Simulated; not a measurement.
# Relaxation: WO₂

input.yaml:

```yaml
crystal:
  lattice:
    - [4.66962856, 0.0, 0.0]
    - [0.0, 4.66962856, 0.0]
    - [0.0, 0.0, 3.06958816]
  atoms:
    - { symbol: W, position: [0.0, 0.0, 0.0], spin: 2.0 }
    - { symbol: W, position: [0.5, 0.5, 0.5], spin: 2.0 }
    - { symbol: O, position: [0.304, 0.304, 0.0] }
    - { symbol: O, position: [0.696, 0.696, 0.0] }
    - { symbol: O, position: [0.804, 0.196, 0.5] }
    - { symbol: O, position: [0.196, 0.804, 0.5] }
kpoints:
  mp_grid: { grid: [5, 5, 8], shift: [0, 0, 0] }
magnetization:
  spin_polarized: true
scf:
  occupations: { method: gaussian, width: 0.0119 }
  lower_state_search: "off"
hamiltonian:
  pseudopotentials: { kind: paw }
  xc: pbe
basis:
  ecutwfc: 420
  fft_grid_basis: typed
relax:
  max_steps: 60
output:
  forces: true
  stress: true
  eigenvalues: true
  bader: true
  populations: true
  elf: true
  write_potential: true
  volumetric_format: npy
  dos:
    e_range: [-12, 8]
    de: 0.05
    projected: { site_lists: { O: [O], W: [W] } }
  write_density: true
checkpoint:
  read: saved_state
```

Launch command:

```bash
dft run input.yaml --threads 2 --pin off --max-ram 4096MiB --backend cpu --events-out ev --progress --plain --runs-dir out
```

Origin of the cell: a known structure type with other elements, at an estimated volume, so it need not be a known compound.

The saved state is a converged single point of the same cell, with its larger moments on W1 up, W2 up.

Steps:

| step | ΔF (meV/atom) | max force component (eV/Å) | SCF iterations | step was |
| --- | --- | --- | --- | --- |
| 1 | 0.0 | 1.024 | 52 | accepted |
| 2 | -23.4 | 0.363 | 10 | accepted |
| 3 | -27.2 | 0.035 | 7 | accepted |
| 4 | -27.2 | 0.011 | 7 | accepted |
| 5 | -27.2 | 0.000 | 5 | accepted |

Step 1, with forces in eV/Å:

```xyz
6
Lattice="4.670 0.000 0.000 0.000 4.670 0.000 0.000 0.000 3.070" Properties=species:S:1:pos:R:3:forces:R:3 pbc="T T T" step=1
W     0.000    0.000    0.000    0.000    0.000    0.000
W     2.335    2.335    1.535    0.000    0.000    0.000
O     1.420    1.420    0.000   -1.024   -1.024    0.000
O     3.250    3.250    0.000    1.024    1.024    0.000
O     3.754    0.915    1.535   -1.024    1.024    0.000
O     0.915    3.754    1.535    1.024   -1.024    0.000
```

Step 2, with forces in eV/Å:

```xyz
6
Lattice="4.670 0.000 0.000 0.000 4.670 0.000 0.000 0.000 3.070" Properties=species:S:1:pos:R:3:forces:R:3 pbc="T T T" step=2
W     0.000    0.000    0.000    0.000    0.000    0.000
W     2.335    2.335    1.535    0.000    0.000    0.000
O     1.394    1.394    0.000   -0.363   -0.363    0.000
O     3.275    3.275    0.000    0.363    0.363    0.000
O     3.729    0.941    1.535   -0.363    0.363    0.000
O     0.941    3.729    1.535    0.363   -0.363    0.000
```

Step 3, with forces in eV/Å:

```xyz
6
Lattice="4.670 0.000 0.000 0.000 4.670 0.000 0.000 0.000 3.070" Properties=species:S:1:pos:R:3:forces:R:3 pbc="T T T" step=3
W     0.000    0.000    0.000    0.000    0.000    0.000
W     2.335    2.335    1.535    0.000    0.000    0.000
O     1.381    1.381    0.000   -0.035   -0.035    0.000
O     3.289    3.289    0.000    0.035    0.035    0.000
O     3.715    0.954    1.535   -0.035    0.035    0.000
O     0.954    3.715    1.535    0.035   -0.035    0.000
```

Step 5, with forces in eV/Å:

```xyz
6
Lattice="4.670 0.000 0.000 0.000 4.670 0.000 0.000 0.000 3.070" Properties=species:S:1:pos:R:3:forces:R:3 pbc="T T T" step=5
W     0.000    0.000    0.000    0.000    0.000    0.000
W     2.335    2.335    1.535    0.000    0.000    0.000
O     1.379    1.379    0.000    0.000    0.000    0.000
O     3.290    3.290    0.000    0.000    0.000    0.000
O     3.714    0.955    1.535    0.000    0.000    0.000
O     0.955    3.714    1.535    0.000    0.000    0.000
```

| Property | Result |
| --- | --- |
| Free energy lowered by | 27.2 meV/atom |
| Final pressure | 7.55 GPa |
| Relaxation steps listed | 5 |
| Gap on the mesh | none (metal) |
| Total moment | 0.59 μB |

Caveats: no spin-orbit coupling, though heavy elements are present; the SCF threshold is looser than advised for a stress; the relaxation held the start's symmetry, so the end may be a saddle point; the program can leave such a cell on a higher state.

Time: 2.8 min on 2 threads of Arm Neoverse N1, on a shared host, peak memory 0.59 GiB, from a saved density.
